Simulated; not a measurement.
# MoS2 monolayer (1T): a soft mode frozen in

Wanted: the energy along a soft mode of MoS2 monolayer (1T) and the structure at the end.

Calculated with an electronic-structure code; DFT PBEsol, scalar-relativistic, plane waves, PAW; PAW set soft_1.

## Step 1: Starting point

The cell holds 3 atoms: 1 Mo and 2 S. Its edges and angles: a = 3.113 Å, b = 3.113 Å, c = 29.504 Å, α = 90.0°, β = 90.0°, γ = 120.0°. It derives from MoS2. Vacuum lies along c.

## Step 2: Response at finite wavevector

The cell comes from relaxations at this level that are not shown. Stability and thermal properties need the whole zone. Linear response on a 6×6×1 q mesh gives force constants as far as a supercell of that size would.

File input.yaml:

```yaml
crystal:
  lattice:
    - [3.1127453568, 0.0, 0.0]
    - [-1.5563726784, 2.6957165545, 0.0]
    - [0.0, 0.0, 29.504]
  atoms:
    - { symbol: Mo, position: [0.0, 0.0, 0.3389370933] }
    - { symbol: S, position: [0.3333333333, 0.6666666667, 0.3933579843] }
    - { symbol: S, position: [0.6666666667, 0.3333333333, 0.2845162023] }
  periodic: [true, true, false]
kpoints:
  mp_grid: { grid: [18, 18, 1] }
hamiltonian:
  xc: pbesol
  pseudopotentials: { kind: paw, paw: { folder: soft_1 }, xc_functional: pbe }
scf:
  occupations: { method: methfessel_paxton, width: 0.2 }
output:
  eigenvalues: true
phonons:
  method: dfpt
  qmesh: [6, 6, 1]
  temperatures: { t_max: 1000, t_step: 50 }
  qpath:
    path:
      - [0.0, 0.0, 0.0]
      - [0.5, 0.0, 0.0]
      - [0.33333333, 0.33333333, 0.0]
      - [0.0, 0.0, 0.0]
    npoints: 10
```

On the command line:

```
$ dft run input.yaml --threads 4 --pin off --max-ram 16384MiB --backend cpu --events-out ev --progress --plain --runs-dir out
```

Numbers of over 12 decimals in the logs are rounded to 6 here.

What it wrote:

```text
Warning: crystal.symmetry: narrowed to the stabiliser of the run's FFT grids — unitary ops 12 → 6. A phonons.method: dfpt run fills in the rows of the dynamical matrix that it does not solve by its symmetry operations, which is exact only for operations that map its FFT grids onto themselves: filled in by any other, the frequencies could depend on the order in which like atoms are typed, or, by more than the grids' own error, on where the crystal sits among the grids' points. Excluded: 6 operations. The run can therefore solve more perturbations, solve them on more k-points, or both, and cost more. [rest of the remark cut]
Engine: dft, aarch64-unknown-linux-gnu
Pseudopotentials: kind: paw
Pseudopotential: Mo, paw, valence charge 14, recommended cutoff 420 eV (normal), soft_1/Mo.paw
Pseudopotential: S, paw, valence charge 6, recommended cutoff 420 eV (normal), soft_1/S.paw
Functional definition: PBEsol
  exchange = pbesol_x
  correlation = pbesol_c
Crystal: 3 atoms, lattice volume = 247.570 Å³
Basis set: ecut = 420 eV, 4803 PW (Γ), exchange–correlation on 48×48×400 points (8 copies of the dense FFT grid, shifted against one another)
Bands: 17, of which v1, the nominal top of the filled ones, is band 13 counted from 1 (12 counted from 0)
Symmetry: 12 space group operations
k-points: 37 of 324 (irreducible under 6 space group operations, time reversal used)
Non-local potential: Mo, projectors of the file, l = 0: 3, l = 1: 2, l = 2: 2, l = 3: 1
Non-local potential: S, projectors of the file, l = 0: 2, l = 1: 2, l = 2: 1
PAW form: soft (Blöchl's): semilocal exchange-correlation on the pseudo side does not see the compensation charge
PAW frozen core: Mo, regenerated for the run's functional, and the local potential with it (the file was generated under x = pbe(κ = 0.804, μ = 0.219515), c = pbe(β = 0.066725))
PAW frozen core: S, regenerated for the run's functional, and the local potential with it (the file was generated under x = pbe(κ = 0.804, μ = 0.219515), c = pbe(β = 0.066725))
PAW one-centre angular grid: Mo, 590 points (default); XC on 64 Gauss nodes
PAW one-centre angular grid: S, 110 points (default); XC on 64 Gauss nodes
Initial density: superposition of atomic densities (neutral atoms: chi_scale 0, normalization atom)
Initial wavefunctions: pseudopotential atomic-orbital guess
Functional: x = pbesol(κ = 0.804, μ = 0.123457), c = pbesol(β = 0.046)
SCF iter   1: F=—  HF=-6670.801605 eV  |F-HF|=—  |Δ(HF+E_count)|=         —  Δρ=4.09e-2  dr2=6.62e0  ethr=3.10e-3  ⟨swp⟩=16.1  Hψ=6850  notcnv=0
preconditioner: auto → LDOS  [insulator: Δε(μ)=0.133 eV  Ē_g=8.832 eV  σ=0.200 eV  W_gap=0.51  n_scr=16 (ndim 8)  ℏωp=10.0 eV  f_vac=0.753  D(μ)=1.27/eV (n_scr^D=8)  ε∞_Penn≈2.3  β→1.0]
SCF iter   2: F=—  HF=-6669.841028 eV  |F-HF|=—  |Δ(HF+E_count)|=   9.61e-1  S|Δr|=    0.00e0  Δρ=2.74e-2  dr2=2.27e0  ethr=3.10e-3  ⟨swp⟩=4.6  Hψ=2270  notcnv=0
SCF iter   3: F=—  HF=-6669.341191 eV  |F-HF|=—  |Δ(HF+E_count)|=   5.00e-1  S|Δr|=    0.00e0  Δρ=5.30e-3  dr2=1.11e-1  ethr=3.10e-3  ⟨swp⟩=3.4  Hψ=1824  notcnv=0
SCF iter   4: F=—  HF=-6669.322735 eV  |F-HF|=—  |Δ(HF+E_count)|=   1.85e-2  S|Δr|=    0.00e0  Δρ=6.63e-4  dr2=2.10e-3  ethr=4.25e-4  ⟨swp⟩=3.4  Hψ=1527  notcnv=0
SCF iter   5: F=—  HF=-6669.322698 eV  |F-HF|=—  |Δ(HF+E_count)|=   3.65e-5  S|Δr|=    0.00e0  Δρ=2.26e-4  dr2=8.47e-5  ethr=8.07e-6  ⟨swp⟩=3.4  Hψ=1478  notcnv=0
SCF iter   6: F=—  HF=-6669.322736 eV  |F-HF|=—  |Δ(HF+E_count)|=   3.79e-5  S|Δr|=    0.00e0  Δρ=6.80e-5  dr2=7.19e-6  ethr=3.26e-7  ⟨swp⟩=4.1  Hψ=1628  notcnv=0
SCF iter   7: F=—  HF=-6669.322745 eV  |F-HF|=—  |Δ(HF+E_count)|=   8.25e-6  S|Δr|=    0.00e0  Δρ=1.21e-5  dr2=1.81e-7  ethr=2.76e-8  ⟨swp⟩=3.8  Hψ=1420  notcnv=0
SCF iter   8: F=—  HF=-6669.322617 eV  |F-HF|=—  |Δ(HF+E_count)|=   1.28e-4  S|Δr|=    0.00e0  Δρ=1.37e-6  dr2=2.76e-9  ethr=6.95e-10  ⟨swp⟩=3.5  Hψ=1480  notcnv=0
SCF iter   9: F=—  HF=-6669.322617 eV  |F-HF|=—  |Δ(HF+E_count)|=   1.14e-8  S|Δr|=    0.00e0  Δρ=3.54e-7  dr2=2.31e-10  ethr=1.06e-11  ⟨swp⟩=4.1  Hψ=1718  notcnv=0
SCF iter  10: F=—  HF=-6669.322617 eV  |F-HF|=—  |Δ(HF+E_count)|=   3.01e-9  S|Δr|=    0.00e0  Δρ=7.32e-8  dr2=2.02e-11  ethr=1.00e-12  ⟨swp⟩=2.8  Hψ=1127  notcnv=0
SCF iter  11: F=-6669.322617 eV  HF=-6669.322617 eV  |F-HF|=7.28e-12  |Δ(HF+E_count)|=  5.28e-10  S|Δr|=    0.00e0  Δρ=9.45e-9  dr2=1.34e-13  ethr=1.00e-12  ⟨swp⟩=15.3  Hψ=5720  notcnv=0
SCF 1 converged in 11 iterations: F = -6669.322617 eV  dr2 = 1.34e-13
  greatest PAW one-centre occupation: 0.999 electrons in one spin orbital (limit 2), on the Mo atom at site 0 (counted from 0), in its partial waves of l = 0
phonons: the bands overlap, so this run is a metal and interpolates without the dipole-dipole term. If the crystal is really an insulator or semiconductor, its LO-TO splitting is missing
NSCF: frozen V_eff on 37 k-points
NSCF: frozen V_eff on 91 k-points
DFPT response loops at q = (0, 0, 0) (fractional): preconditioner auto → none (partly filled bands, converged f_vac=0.759); β = 0.50; Broyden in place of MSR1
NSCF: frozen V_eff on 342 k-points
DFPT response loops at q = (0, 0.166667, 0) (fractional): mixed as the last ones told, above
NSCF: frozen V_eff on 342 k-points
DFPT response loops at q = (0, 0.333333, 0) (fractional): mixed as the last ones told, above
NSCF: frozen V_eff on 182 k-points
DFPT response loops at q = (0, -0.5, 0) (fractional): mixed as the last ones told, above
NSCF: frozen V_eff on 648 k-points
DFPT response loops at q = (0.166667, 0.166667, 0) (fractional): mixed as the last ones told, above
NSCF: frozen V_eff on 648 k-points
DFPT response loops at q = (0.166667, 0.333333, 0) (fractional): mixed as the last ones told, above
NSCF: frozen V_eff on 342 k-points
DFPT response loops at q = (0.333333, 0.333333, 0) (fractional): mixed as the last ones told, above
SCF converged after 11 iterations
Stability not checked: this state was not tested for a lower state beside it, because cold or Methfessel-Paxton smearing, or corrected tetrahedra, fill the levels in a way that the test cannot read (fill_not_monotonic; see scf.lower_state_search)
Free energy (F): -6669.322617 eV
Harris-Foulkes:  -6669.322617 eV  (|F-HF|=7.28e-12)
Internal energy: -6669.324386 eV  (E = F + TS)
E sigma→0 (E₀):  -6669.323059 eV
Entropy (-TS):   0.001769 eV (0.590 meV/atom)
Fermi energy:    -5.080398 eV
--- Per-component energies (eV) ---
  E_band       = -577.261584
  E_kinetic    = 634.210184
  E_local      = -44924.791004  (includes V_loc(G=0)·N_el)
  E_nonlocal   = 219.394439
  E_hartree    = 22029.206053
  E_xc         = -351.387825
  E_vxc        = -384.577165  (∫ρ·V_xc dr)
  E_paw        = -4338.679568  (= ΣΔE_a)
  E_vpaw       = -179.910206  (= ΣTr[D̂ρ^β])
  E_aug_tail   = 0.000042  (compensation charges beyond the density's cutoff)
  E_ewald      = 20062.390095
  E_core_change = 0.333199  (= ΣΔE_core)
  E_smearing   = 0.001769  (= −TS)
  E_closure    = 0.000000  (closes the sum)
  Σ components = -6669.322617   (vs F -6669.322617, Δ=0.00e0)
--- Band table (eV; the first three rows and the last of 37) ---
  k-point 0: bands = [... 9 lower, -8.2918, -6.3280, -5.9775, -5.9775, -5.0777, -5.0777, -1.7856, -1.7856]
  k-point 1: bands = [... 9 lower, -8.0356, -6.4138, -6.1843, -6.1731, -5.0125, -4.8957, -1.9778, -1.8162]
  k-point 2: bands = [... 9 lower, -7.7662, -6.9915, -6.5170, -6.2739, -4.9107, -4.5916, -2.3811, -1.8785]
  k-point 36: bands = [... 9 lower, -9.0611, -9.0611, -9.0369, -4.6910, -4.6910, -4.0407, -1.7791, -1.7791]
--- Phonons (Γ-DFPT): 6 representative perturbations + reference (Σ response iterations 28) ---
  ASR residual: 1.453e-5 → 0.000e0 eV/Å²; symmetrization residual: 5.907e-6 eV/Å²
  The last average, over the group as it would stand without the narrowing to the FFT grids, took up to 2.585e-6 eV/Å² of the zone centre's force constants
  ASR residual per site (eV/Å²): 5.31e-6 1.31e-5 1.45e-5
  Γ frequencies (cm⁻¹): 0.00 0.00 0.00 240.20 240.20 265.57 265.57 364.11 401.99
--- Phonons (arbitrary-q DFPT): 7 irreducible q on the 6×6×1 mesh ---
  q = [0.0000, 0.0000, 0.0000] (star 1, of the zone-centre solve; hermiticity 5.17e-7, symmetrization 5.69e-13, taken by the last average 1.13e-7): -0.00 0.00 0.00 240.20 240.20 265.57 265.57 364.11 401.99
  q = [0.0000, 0.1667, 0.0000] (star 6, 9 solved perturbations on 171 of 324 k-point pairs; hermiticity 6.50e-7, symmetrization 2.87e-10, taken by the last average 1.54e-7): 43.48 82.75 111.67 245.37 278.56 283.27 301.83 365.08 397.00
  q = [0.0000, 0.3333, 0.0000] (star 6, 9 solved perturbations on 171 of 324 k-point pairs; hermiticity 8.55e-7, symmetrization 3.96e-10, taken by the last average 2.23e-7): 53.09 117.98 121.41 264.73 288.23 312.58 323.59 353.91 378.39
  q = [0.0000, -0.5000, 0.0000] (star 3, 9 solved perturbations on 91 of 324 k-point pairs; hermiticity 4.68e-7, symmetrization 3.40e-10, taken by the last average 1.93e-7): -288.91 67.72 153.36 272.68 285.90 318.08 328.88 343.67 371.14
  q = [0.1667, 0.1667, 0.0000] (star 6, 6 solved perturbations in 1485 linear systems a pass and spin channel, the states on 324 of 324 k-point pairs; hermiticity 9.16e-7, symmetrization 4.32e-10, taken by the last average 1.32e-7): 95.18 119.23 127.50 250.13 277.92 307.63 317.59 362.42 367.26
  q = [0.1667, 0.3333, 0.0000] (star 12, 9 solved perturbations on 324 of 324 k-point pairs: no pair is spared here; hermiticity 7.32e-7, symmetrization 0.00e0, taken by the last average 2.38e-7): -203.13 85.96 142.54 270.25 294.14 319.81 334.20 339.68 359.38
  q = [0.3333, 0.3333, 0.0000] (star 2, 6 solved perturbations in 705 linear systems a pass and spin channel, the states on 171 of 324 k-point pairs; hermiticity 4.89e-7, symmetrization 2.27e-8, taken by the last average 1.60e-7): -162.48 -162.48 146.57 298.72 298.72 320.21 327.90 336.75 336.75
  sum rule: each row above includes the acoustic sum rule's correction from the zone centre's row sums; it moved no ω² by more than (0.35 cm⁻¹)²
  mesh force constants: q→R imaginary residual 2.86e-18; ASR residual 1.453e-5 → 0.000e0 eV/Å²; symmetrization residual 8.882e-15 eV/Å²
  interpolated dispersion: 31 rows × 9 modes
  density of states and harmonic sums: on the 24×24×1 q-mesh, interpolated from the force constants of a 6×6×1 supercell (no non-analytic term)
  largest difference from the sums on the solved wave vectors: F 1.36e-3 eV, S 7.67e-6 and C_V 4.52e-6 eV/K
  zero-point energy: 0.132907 eV/cell   skipped modes (ω ≤ 0): 43, of them read as no rigid motion or as one in doubt: 40 (6.580e-1 modes/cell left out, lowest -288.91 cm⁻¹)   left out of the sums: 7.37e-2 of the cell's modes: C_V's classical limit lies that fraction below 3 k_B per atom; for a crystal, a wire or a layer, F and S can be off by more, and a phonons.interpolated_qmesh denser along its periods is the remedy for the sampling
```

It took 23 min on 4 threads of Arm Neoverse V1, shared host; peak memory 2.9 GiB; 1.5 h of CPU time.

The column dr2 measures how far the density is from self-consistency, as an energy; F and HF (Harris–Foulkes) agree once it is small.

Numbers from this step:

```yaml
gap_on_the_k_mesh: 0 eV
sum_rule_residual_before_enforcement: 1.45e-5 eV/Å²
lowest_frequency_on_the_path: -288.9 cm⁻¹
point_group: -3m
highest_frequency_on_the_path_or_at_a_solved_wavevector: 402.2 cm⁻¹
area_per_atom: 2.797 Å²
highest_optical_mode_at_the_zone_centre_no_lo_to_term: 402.0 cm⁻¹
lowest_optical_zone_centre_mode: 240.2 cm⁻¹
lowest_mode_on_the_q_mesh_acoustic_modes_at_gamma_apart: -288.9 cm⁻¹
```

Frequencies (cm⁻¹) solved at each irreducible wavevector; negative means imaginary. Frequencies by wavevector, by row:

```csv
q in reciprocal lattice units,star,mode 1,mode 2,mode 3,mode 4,mode 5,mode 6,mode 7,mode 8,mode 9
0 0 0,1,0,0,0,240.2,240.2,265.6,265.6,364.1,402
0 0.1667 0,6,43.5,82.8,111.7,245.4,278.6,283.3,301.8,365.1,397
0 0.3333 0,6,53.1,118,121.4,264.7,288.2,312.6,323.6,353.9,378.4
0 -0.5 0,3,-288.9,67.7,153.4,272.7,285.9,318.1,328.9,343.7,371.1
0.1667 0.1667 0,6,95.2,119.2,127.5,250.1,277.9,307.6,317.6,362.4,367.3
0.1667 0.3333 0,12,-203.1,86,142.5,270.2,294.1,319.8,334.2,339.7,359.4
0.3333 0.3333 0,2,-162.5,-162.5,146.6,298.7,298.7,320.2,327.9,336.8,336.8
```

Interpolated from a 6×6×1 q mesh. Phonon branches along the path, in cm⁻¹:

```csv
point,branch 1,branch 2,branch 3,branch 4,branch 5,branch 6,branch 7,branch 8,branch 9
Γ,0,0,0,240,240,266,266,364,402
halfway,83,113,150,253,288,299,316,362,386
M,-289,68,153,273,286,318,329,344,371
halfway,-242,35,150,273,296,322,333,341,357
K,-162,-162,147,299,299,320,328,337,337
halfway,95,119,128,250,278,308,318,362,367
Γ,0,0,0,240,240,266,266,364,402
```

The phonon branches as a text plot (rows in cm⁻¹):

```
    388 |*****************                            ***********
    359 |***************  ************       ********************
    330 |         ************************************
    301 |     ************     ****************************
    273 |*********  ******************       ********************
    244 |***********                              ***************
    215 |
    186 |
    157 |         **      *******************
    129 |       **  ******                   ************
    100 |     ********  **                     ************
     71 |   ********      ********                    *******
     42 | ******                  **         **          **  ***
     13 |*****                                    **       ******
    -15 | **
    -44 |                           *
    -73 |             **             *
   -102 |                             **   **
   -131 |                               *
   -159 |                                **    ***
   -188 |               **            ***  ****
   -217 |                           **
   -246 |                         **
   -275 |                 ********
         Γ                   M           K                      Γ
```

Symmetry leaves 7 wavevectors to solve. The lowest mode among them, the acoustic zeros apart, lies at q = (0, -0.5, 0) and is imaginary, 288.9i cm⁻¹, so the energy falls along it.

## Step 3: The mode frozen in, largest atomic shift 0 Å

The mode followed lies at q = (0.333, 0.333, 0) with frequency 162.5i cm⁻¹ and is 2-fold degenerate, one of the unstable modes though not the softest. At small amplitude the distorted cell has space group no. 143 by a symmetry search on the positions. The undistorted cell that holds it gives the zero of energy on the same k mesh.

System of this step: MoS2 monolayer (1T). The cell holds 9 atoms: 3 Mo and 6 S. Its edges and angles: a = 5.391 Å, b = 5.391 Å, c = 29.504 Å, α = 90.0°, β = 90.0°, γ = 60.0°. It derives from MoS2. Vacuum lies along c.

File input.yaml:

```yaml
crystal:
  lattice:
    - [1.0e-10, -5.391433109, 0.0]
    - [-4.6691180352, -2.6957165546, 0.0]
    - [0.0, 0.0, -29.504]
  atoms:
    - { symbol: Mo, position: [0.3333333333, 0.3333333333, 0.6610629067] }
    - { symbol: Mo, position: [0.0, 0.0, 0.6610629067] }
    - { symbol: Mo, position: [0.6666666667, 0.6666666667, 0.6610629067] }
    - { symbol: S, position: [0.3333333333, 0.6666666667, 0.6066420157] }
    - { symbol: S, position: [1.0, 0.3333333333, 0.6066420157] }
    - { symbol: S, position: [0.6666666667, 1.0, 0.6066420157] }
    - { symbol: S, position: [0.6666666667, 0.3333333333, 0.7154837977] }
    - { symbol: S, position: [0.3333333333, 0.0, 0.7154837977] }
    - { symbol: S, position: [0.0, 0.6666666667, 0.7154837977] }
  periodic: [true, true, false]
kpoints:
  mp_grid: { grid: [9, 9, 1] }
hamiltonian:
  xc: pbesol
  pseudopotentials: { kind: paw, paw: { folder: soft_1 }, xc_functional: pbe }
scf:
  occupations: { method: methfessel_paxton, width: 0.2 }
output:
  forces: true
  stress: true
  eigenvalues: true
```

What it wrote:

```text
[...]
Crystal: 9 atoms, lattice volume = 742.711 Å³
Basis set: ecut = 420 eV, 14337 PW (Γ), exchange–correlation on 80×80×400 points (8 copies of the dense FFT grid, shifted against one another)
Bands: 48, of which v1, the nominal top of the filled ones, is band 39 counted from 1 (38 counted from 0)
Symmetry: 36 space group operations
[...]
k-points: 12 of 81
[...]
k-point 0: bands = [... 35 lower, -5.9761, -5.9761, -5.0774, -5.0774, -4.6900, -4.6900, -4.6900, -4.6900, ... 5 higher]
  k-point 1: bands = [... 35 lower, -6.2700, -6.1805, -5.1984, -4.9835, -4.9390, -4.8605, -4.7407, -4.3415, ... 5 higher]
  k-point 2: bands = [... 35 lower, -6.7289, -6.2196, -5.7307, -5.0801, -5.0209, -4.7788, -4.6297, -4.0096, ... 5 higher]
  k-point 11: bands = [... 35 lower, -7.0941, -6.7811, -6.7811, -6.7811, -4.1230, -4.1230, -4.1230, -4.0308, ... 5 higher]
[key lines of the parts left out:]
SCF converged after 8 iterations
Free energy (F): -20007.966742 eV
Fermi energy:    -5.083869 eV
P = ½ c Tr σ = -0.0017 N/m
```

Wall time 12 s (4 threads); peak memory 1.4 GiB.

This step gave:

| Item | Value |
| --- | --- |
| energy from the undistorted cell | 0 meV/atom |

## Step 4: The mode frozen in, largest atomic shift 0.22 Å

The atoms are moved along the unstable eigenvector, the largest shift by 0.22 Å, with the cell fixed.

input.yaml, the sections that differ from step 3:

```yaml
crystal:
  lattice:
    - [1.0e-10, -5.391433109, 0.0]
    - [-4.6691180352, -2.6957165546, 0.0]
    - [0.0, 0.0, -29.504]
  atoms:
    - { symbol: Mo, position: [0.2867176805, 0.3625763412, 0.6610628967] }
    - { symbol: Mo, position: [0.0173743045, -0.0466171814, 0.6610629151] }
    - { symbol: Mo, position: [0.695911397, 0.6840387186, 0.6610629083] }
    - { symbol: S, position: [0.3446481113, 0.6624499935, 0.6066420644] }
    - { symbol: S, position: [0.9957837457, 0.32623501, 0.6066420905] }
    - { symbol: S, position: [0.6595679901, 1.011314739, 0.6066418922] }
    - { symbol: S, position: [0.6666666754, 0.3333333442, 0.7120060592] }
    - { symbol: S, position: [0.3333332778, 2.384e-07, 0.7148387324] }
    - { symbol: S, position: [4.68e-08, 0.6666664174, 0.7196067511] }
  periodic: [true, true, false]
# kpoints, hamiltonian, scf, output: as in step 3
```

What it wrote:

```text
[...]
k-point 0: bands = [... 35 lower, -5.9917, -5.9917, -5.3355, -5.3355, -5.2516, -4.6525, -4.6525, -4.0308, ... 5 higher]
  k-point 1: bands = [... 35 lower, -6.1940, -6.1515, -5.6766, -5.3985, -5.1185, -4.6203, -4.5095, -3.8361, ... 5 higher]
  k-point 2: bands = [... 35 lower, -6.5604, -6.4223, -6.0214, -5.5230, -5.0647, -4.5230, -4.3062, -3.5351, ... 5 higher]
  k-point 14: bands = [... 35 lower, -7.1302, -6.6627, -6.5112, -6.4272, -4.7879, -4.3492, -4.2891, -3.3292, ... 5 higher]
[key lines of the parts left out:]
SCF converged after 14 iterations
Free energy (F): -20008.171270 eV
Fermi energy:    -5.226863 eV
P = ½ c Tr σ = 3.1875 N/m
```

The job ended after 22 s (4 threads; peak memory 1.3 GiB).

This step gave:

```
energy from the undistorted cell : -23.03 meV/atom
```

The energy, extrapolated to zero smearing, is -23.03 meV/atom against the undistorted cell.

## Step 5: Energy along the mode, all amplitudes (two of the runs are shown above)

An imaginary frequency means negative curvature, so the energy should fall and then rise again as anharmonic terms take over.

This step gave:

* depth at the lowest point sampled: 23.03 meV/atom
* largest atomic shift at that point: 0.22 Å

Energy from the parent against largest shift of an atom, one sign:

```csv
"largest shift of an atom, one sign (Å)",energy from the parent (meV/atom)
0.000,0
0.040,-2.53
0.080,-8.91
0.140,-20.5
0.220,-23.0
0.320,27.6
```

Displacement at unit largest shift by atom:

```csv
atom,x (Å),y (Å),z (Å),size
Mo1,-0.62,0.78,0.00,1.00
Mo2,0.99,0.14,0.00,1.00
Mo3,-0.37,-0.93,0.00,1.00
S4,0.09,-0.23,0.00,0.24
S5,0.15,0.19,0.00,0.24
S6,-0.24,0.04,0.00,0.24
S7,0.00,0.00,0.47,0.47
S8,0.00,0.00,0.09,0.09
S9,0.00,0.00,-0.55,0.55
```

The lowest of the steps tried is at 0.22 Å, 23.0 meV/atom below the parent; the bottom of the well need not coincide with a step.

[end of part 1 of 3]

[Logs are printed without paths, hosts, clocks, repeated set-up lines and the standing remarks that a program may print on its own settings, such as how far it seeks lower states.]

[Hosts, paths, dates, database ids (printed as entryN), source tags and the programs' standing remarks are cut or masked in the printed files.]
